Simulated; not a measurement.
**Trial structures of Al₃N₂: starts and ends**

Computed with an electronic-structure code, DFT PBE, scalar-relativistic, plane waves, PAW. Settings: cutoff 420 eV, Γ-centred meshes spaced at most about 0.3 Å⁻¹, and about 0.25 Å⁻¹ or finer for metals (2π included), Gaussian smearing. No spin polarisation in the final relaxations.

Each guess was relaxed in cell and atoms at zero pressure, within the symmetry of its start. These are static total energies at zero pressure. Coordination counts N atoms around Al (those within 1.25 times the shortest such distance or 1.15 times the sum of covalent radii; the shortest distance is added where it is long for a bond; a slash parts the counts of unlike sites).

```
guess    made from  start group  V start (Å³/atom)  end group  V end (Å³/atom)  coordination at the end  gap on mesh (eV)  E over the lowest end (meV/atom)
    1   P2Rh3 type        P-4m2               11.6          ?                ?                        ?                 ?                                 ?
    2  Ba2Bi3 type         Immm               15.5       Immm             12.0                     Al 4                 0                               560
    3  random cell        Pm-3m               25.0      Pm-3m             12.6                     Al 2                 0                              1358
    4  Nb3Au2 type       I4/mmm               13.6     I4/mmm             10.8        Al 2 from 2.4 Å/5                 0                                 0
    5  random cell       P4/mmm               14.4     P4/mmm             16.2                   Al 1/4                 0                               855
    6  random cell       P6/mmm               16.6     P6/mmm             18.6       Al 2/12 from 3.7 Å                 0                              1295
```

Guess 1 as it starts:

Space group P-4m2 (No. 115). a = 3.152 Å, b = 3.152 Å, c = 5.841 Å, α = 90.00°, β = 90.00°, γ = 90.00°
```json
{"atom": "Al", "site": "1a", "symmetry": "-4m2", "x": "0.0000", "y": "0.0000", "z": "0.0000"}
{"atom": "Al", "site": "2g", "symmetry": "2mm.", "x": "0.5000", "y": "0.0000", "z": "0.6316"}
{"atom": "N", "site": "2g", "symmetry": "2mm.", "x": "0.5000", "y": "0.0000", "z": "0.2560"}
```

Question: Fill in the missing row: what does this guess relax into, and where does it rank?

Answer: It ends in space group P-4m2 (No. 115), with a = 2.792 Å, c = 7.385 Å, 11.5 Å³/atom and no gap. It lies 35 meV/atom over the lowest end, above guess 4 and below guess 2. Counting N atoms around Al, this end has Al 4 from 3.0 Å/5 and the lowest (guess 4) has Al 2 from 2.4 Å/5.

```cif
data_structure
_symmetry_space_group_name_H-M 'P-4m2'
_symmetry_Int_Tables_number 115
_cell_length_a 2.7916
_cell_length_b 2.7916
_cell_length_c 7.3851
_cell_angle_alpha 90.000
_cell_angle_beta 90.000
_cell_angle_gamma 90.000
_cell_volume 57.55
loop_
_atom_site_label
_atom_site_type_symbol
_atom_site_symmetry_multiplicity
_atom_site_Wyckoff_symbol
_atom_site_fract_x
_atom_site_fract_y
_atom_site_fract_z
_atom_site_occupancy
Al1 Al 1 a 0.00000 0.00000 0.00000 1
Al2 Al 2 g 0.50000 0.00000 0.64168 1
N1 N 2 g 0.50000 0.00000 0.35544 1
```

The zero of energy is the elements' standard structures at the same level (N₂ as a molecule); no fitted shifts are applied.

Question: Is the lowest end bound against the elements?

Answer: Yes: its formation energy is −0.62 eV/atom. Whether it is stable depends on the other phases of the system, which aren't compared here.

No dispersion correction is applied, so the spacing and binding between layers, chains or molecules are poorly described (Immm, P4/mmm, P6/mmm), and this can change margins and order among such cells. In I4/mmm, P-4m2, Immm, P4/mmm, P6/mmm and others an odd number of electrons in the primitive cell allows no gap without spin; a larger cell or a magnetic state could open one. A magnetic state wasn't ruled out in cells without spin, among them Pm-3m. Cells relaxed within their symmetry can be saddle points. A lower structure may well exist outside this small set. Some structure types and database cells were kept out of the candidates from the start, so a known form may be missing.

Cost: 6 of the runs behind this (PBE cell relaxation; inputs of 5 atoms) took 15 s to 5.3 min of wall time each (median 66 s), on one thread of Arm Neoverse V1. Launch command: `dft run input.yaml --threads 1 --pin off --max-ram 2560MiB --backend cpu --events-out ev --progress --plain --runs-dir out`. The hosts were shared, and the program was a development build.
